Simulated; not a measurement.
## LuTe (zincblende structure)

The computed numbers are results of PBE, scalar-relativistic (no spin polarisation) in a plane-wave PAW code at 420 eV, Γ-centred 10×10×10 mesh, 0.05 eV Gaussian smearing. The datasets are the program's generated set soft_2.

```
Lu Te
1.0
     0.00000    3.36268    3.36268
     3.36268    0.00000    3.36268
     3.36268    3.36268    0.00000
Lu Te
1 1
Cartesian
  0.0000 0.0000 0.0000
  1.6813 1.6813 1.6813
```

The start was a prototype's sites filled with these elements. The Crystallography Open Database lists the compound in space group Fm-3m (rock salt), so this is a trial structure.

The run above is the reference. The same cell was run again with other input settings; several of them aren't fit for production, so the rows show the settings' effect and aren't properties of the material.

| keys changed | outcome | ΔE (meV/atom) | P (GPa) | gap on the mesh (eV) | cell moment (μB) | largest force component (eV/Å) | SCF iterations | rough core-seconds | new warnings |
| --- | --- | --- | --- | --- | --- | --- | --- | --- | --- |
| none (reference) | converged | 0.0 | 0.0 | metal | – | 0.000 | – | – | – |
| kpoints.mp_grid.grid: [10, 10, 10] → [5, 5, 5]; scf.algorithm: "density_mixing" | converged | 13.8 | 0.1 | metal | – | 0.000 | 7 | 2.8 | – |
| scf.occupations.width: 0.05 → null; scf.occupations.method: "gaussian" → "tetrahedron_uncorrected" | converged | 9.6 | 0.0 | metal | – | 0.000 | 9 | 14 | band table not solved further |
| scf.mixing.preconditioner: "none"; scf.convergence.dr2_threshold: 1e-08; scf.algorithm: "density_mixing" | converged | 0.0 | 0.0 | metal | – | 0.000 | 7 | 15 | stress scf threshold loose |
| basis.ecutrho_ratio: 4 → 8 | converged | 0.0 | 0.0 | metal | – | 0.000 | 7 | 14 | – |

ΔE is the energy with the smearing extrapolated to zero. It is left out where the change alters the Hamiltonian or the spin treatment. The varied runs start from atomic densities (corrected by the program's trained start where that serves), with the default search for lower states unless a row changes it.

Problem. What happens with these changes: scf.mixing.preconditioner: "kerker"; scf.occupations.width: 0.05 → null; scf.occupations.method: "gaussian" → "tetrahedron"?

Solution. outcome converged, ΔE (meV/atom) -0.2, P (GPa) 0.0, gap on the mesh (eV) metal, largest force component (eV/Å) 0.000, SCF iterations 9, rough core-seconds 14, new warnings band table not solved further; tetrahedron derivatives may miss energy slope.

Problem. What happens with these changes: scf.occupations.method: "gaussian" → "fermi_dirac"; scf.occupations.width: 0.05 → 0.1; basis.ecutwfc: 420 → "700 eV"; kpoints.mp_grid.grid: [10, 10, 10] → [5, 5, 5]?

Solution. outcome converged, ΔE (meV/atom) 6.5, P (GPa) 0.2, gap on the mesh (eV) metal, largest force component (eV/Å) 0.000, SCF iterations 7, rough core-seconds 4.

3 further runs (cut off, refused for memory, with changed atoms or starts, or in doubt) are left out.

Of the reference: Spin–orbit coupling, which matters for such heavy elements, is left out. The cell is a metal with an odd number of electrons, and spin polarisation wasn't tried.

Hardware for the timed runs behind this: 2 threads of Arm Neoverse V2. The hosts were shared with other jobs. The program was a development build.
